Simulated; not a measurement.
# SnS2 (1T monolayer type, one sheet): Wannier functions and tight-binding models

Where do the localised orbitals of SnS2 (1T monolayer type, one sheet) sit, how far are they spread, and how do the settings change that? Plan: PBE, anion s p, 6×6×1; PBE, anion s p, 12×12×1; PBE, anion p, 6×6×1; PBE, all s p, disentangled, 6×6×1; PBE, cation s and anion p, disentangled, 6×6×1; r2SCAN, anion s p, 6×6×1; r2SCAN, all s p, disentangled, 6×6×1; r2SCAN, cation s and anion p, disentangled, 6×6×1; PBE with spin-orbit coupling, anion s p, 6×6×1; PBE with spin-orbit coupling, anion p, 6×6×1; PBE with spin-orbit coupling, all s p, disentangled, 6×6×1 (level, trial orbitals, Wannier mesh).

Computed with an electronic-structure code (plane waves, PAW, unless a step's input says otherwise).

**1. The structure to begin with**

The structure is trigonal, space group P-3m1 (No. 164). Conventional cell: a = 3.671 Å, b = 3.671 Å, c = 29.688 Å, α = 90.00°, β = 90.00°, γ = 120.00°. Sn (site symmetry -3m) is surrounded by 6 S at 2.57 Å. S (site symmetry 3m) has 3 Sn at 2.57 Å as nearest neighbours.

Coordinates:

```cif
data_structure
_symmetry_space_group_name_H-M 'P-3m1'
_symmetry_Int_Tables_number 164
_cell_length_a 3.6706
_cell_length_b 3.6706
_cell_length_c 29.6879
_cell_angle_alpha 90.000
_cell_angle_beta 90.000
_cell_angle_gamma 120.000
_cell_volume 346.40
loop_
_atom_site_label
_atom_site_type_symbol
_atom_site_symmetry_multiplicity
_atom_site_Wyckoff_symbol
_atom_site_fract_x
_atom_site_fract_y
_atom_site_fract_z
_atom_site_occupancy
Sn1 Sn 1 a 0.00000 0.00000 0.00000 1
S1 S 2 d 0.33333 0.66667 0.04924 1
```

The cell was relaxed beforehand with r2SCAN; those runs aren't shown. The cell holds one sheet and vacuum, and is periodic in the plane alone; ε, where given, is a mean over the whole height of the cell, so ε₂ and ε₁ − 1 scale inversely with that height and aren't the sheet's own values. Spin-orbit coupling, which matters for Sn, is in the runs so named alone.

**2. PBE, anion s p, 6×6×1**

input.yaml reads:

```yaml
crystal:
  lattice:
    - [3.6705802759, 0.0, 0.0]
    - [-1.8352901379, 3.1788157656, 0.0]
    - [0.0, 0.0, 29.6879249488]
  atoms:
    - { symbol: Sn, position: [0.0, 0.0, 0.3031535554] }
    - { symbol: S, position: [0.3333333333, 0.6666666667, 0.3523903117] }
    - { symbol: S, position: [0.6666666667, 0.3333333333, 0.253916799] }
  periodic: [true, true, false]
kpoints:
  mp_grid: { grid: [6, 6, 1] }
  band_path:
    path:
      - [0, 0, 0]
      - [0.5, 0, 0]
      - [0.3333333333333, 0.3333333333333, 0]
      - [0, 0, 0]
    npoints: 10
hamiltonian:
  xc: pbe
scf:
  occupations: { method: fixed }
  n_extra_bands: 6
output:
  forces: false
  stress: false
  eigenvalues: true
  wannier:
    kmesh: [6, 6, 1]
    projections: [{ species: S, l: s, shell: 3 }, { species: S, l: p, shell: 3 }]
    minimise: true
    write_hr: true
    conv_tol: 1.0e-08
    max_iter: 3000
```

Launch:

```
$ dft run input.yaml --threads 4 --pin off --max-ram 5529MiB --backend cpu --events-out ev --progress --plain --runs-dir out
```

Further steps of the session: PBE, anion s p, 12×12×1; PBE, anion p, 6×6×1; PBE, all s p, disentangled, 6×6×1; PBE, cation s and anion p, disentangled, 6×6×1; r2SCAN, anion s p, 6×6×1; r2SCAN, all s p, disentangled, 6×6×1; r2SCAN, cation s and anion p, disentangled, 6×6×1; PBE with spin-orbit coupling, anion s p, 6×6×1; PBE with spin-orbit coupling, anion p, 6×6×1; PBE with spin-orbit coupling, all s p, disentangled, 6×6×1.

Q: Predict the results of all the runs planned. Wanted: total spread, PBE, anion s p, 6×6×1; total spread, PBE, anion s p, 12×12×1; total spread, PBE, anion p, 6×6×1; total spread, PBE, all s p, disentangled, 6×6×1; total spread, PBE, cation s and anion p, disentangled, 6×6×1; total spread, r2SCAN, anion s p, 6×6×1; total spread, r2SCAN, all s p, disentangled, 6×6×1; total spread, r2SCAN, cation s and anion p, disentangled, 6×6×1; total spread, PBE with spin-orbit coupling, anion s p, 6×6×1.

The runs gave:

| quantity | value |
| --- | --- |
| total spread, PBE, anion s p, 6×6×1 | 12.40 Å² over 8 functions |
| total spread, PBE, anion s p, 12×12×1 | 12.95 Å² over 8 functions |
| total spread, PBE, anion p, 6×6×1 | 18.88 Å² over 6 functions |
| total spread, PBE, all s p, disentangled, 6×6×1 | 16.30 Å² over 12 functions |
| total spread, PBE, cation s and anion p, disentangled, 6×6×1 | 15.65 Å² over 7 functions |
| total spread, r2SCAN, anion s p, 6×6×1 | 12.05 Å² over 8 functions |
| total spread, r2SCAN, all s p, disentangled, 6×6×1 | 16.61 Å² over 12 functions |
| total spread, r2SCAN, cation s and anion p, disentangled, 6×6×1 | 15.36 Å² over 7 functions |
| total spread, PBE with spin-orbit coupling, anion s p, 6×6×1 | 24.81 Å² over 16 functions |
| total spread, PBE with spin-orbit coupling, anion p, 6×6×1 | 37.85 Å² over 12 functions |
| total spread, PBE with spin-orbit coupling, all s p, disentangled, 6×6×1 | 32.47 Å² over 24 functions |
| centres of the first set | 0.39 to 0.81 Å from the nearest atom |

What this shows: With PBE, anion s p, 6×6×1 the 8 functions move off the atoms, with a mean spread of 1.55 Å²; 89 % of the total is gauge invariant. The total spread goes from 12.40 Å² on 6×6×1 to 12.95 Å² on 12×12×1: finite differences in k understate it on coarse meshes, while the largest miss of a band goes from 0.04 to 0.00 eV. On one set and mesh the functional gives 12.40 (PBE), 12.05 (r2SCAN) Å². The disentangled models miss some band by up to 1.2 eV, which may lie outside their frozen windows.

Run times: 11 timed runs behind this (inputs of 3 atoms) took 3.4 s to 2.1 min of wall time each (median 20 s), on 4 threads of Arm Neoverse V1. The hosts were shared, and the program was a development build.
